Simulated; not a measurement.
Trial structure of MgZn2O3, not yet relaxed:

```yaml
crystal:
  lattice:
    - [-1.63006, 1.63006, 6.91578]
    - [1.63006, -1.63006, 6.91578]
    - [1.63006, 1.63006, -6.91578]
  atoms:
    - { symbol: Mg, position: [0.50000, 0.50000, 0.00000] }
    - { symbol: Zn, position: [0.83333, 0.83333, 0.00000] }
    - { symbol: Zn, position: [0.16667, 0.16667, 0.00000] }
    - { symbol: O, position: [0.00000, 0.00000, 0.00000] }
    - { symbol: O, position: [0.66667, 0.66667, 0.00000] }
    - { symbol: O, position: [0.33333, 0.33333, 0.00000] }
```

The calculation used DFT PBE, scalar-relativistic, plane waves, PAW. Settings: cutoff 420 eV, Γ-centred mesh 8×8×8 on the computed 6-atom cell, Gaussian smearing of 0.10 eV; no spin polarisation.

The zero of energy is the elements' standard structures at the same level (O₂ as a molecule); no fitted shifts are applied.

Question: What does a single point on this coarse mesh give?

Answer: The pressure is -20.8 GPa (the mean over three directions, positive in compression), the largest force is 0.17 eV/Å, and the energy is −1.57 eV/atom against the elements. The shortest distance is 2.31 Å.

Question: Is it a good guess?

Answer: A fair one: relaxing gains about 0.18 eV/atom in 11 ionic steps and ends at −1.746 eV/atom on the finer mesh. The symmetry stays I4/mmm (No. 139). The volume per atom shrinks by 18.5 %, from 12.3 to 10.0 Å³. The shortest distance goes from 2.31 Å (Mg–O and Zn–O) to 2.13 Å (Mg–O). Conventional cell: a = 3.048 Å, c = 12.900 Å. Around Mg lie 6 O at 2.13–2.16 Å; around Zn lie 6 O at 2.16 Å; around O on a site of symmetry 4/mmm lie 4 Mg at 2.16 Å and 2 Zn at 2.16 Å; 1 more site not described.

The last run used a 12×12×12 mesh for its 6-atom cell and Gaussian smearing of 0.02 eV. The relaxation can't lower the symmetry of the start, and the grade says only how near the guess is to its own end. Symmetry constrained the relaxation, so the result can be a saddle point. Another cell of MgZn2O3 relaxed alike, in P3m1, lies 67 meV/atom lower, so this cell isn't the stable form at this level.

Wall times with 6 atoms in the input, where recorded: PBE single point, 13 s; PBE cell relaxation (3 runs), 88 s to 2.3 min each. They ran on one thread of AMD EPYC (Zen 3). Launch command: `dft run input.yaml --threads 1 --pin off --max-ram 2560MiB --backend cpu --events-out ev --progress --plain --runs-dir out`. This isn't a like-for-like benchmark. The hosts were shared, and the program was a development build.
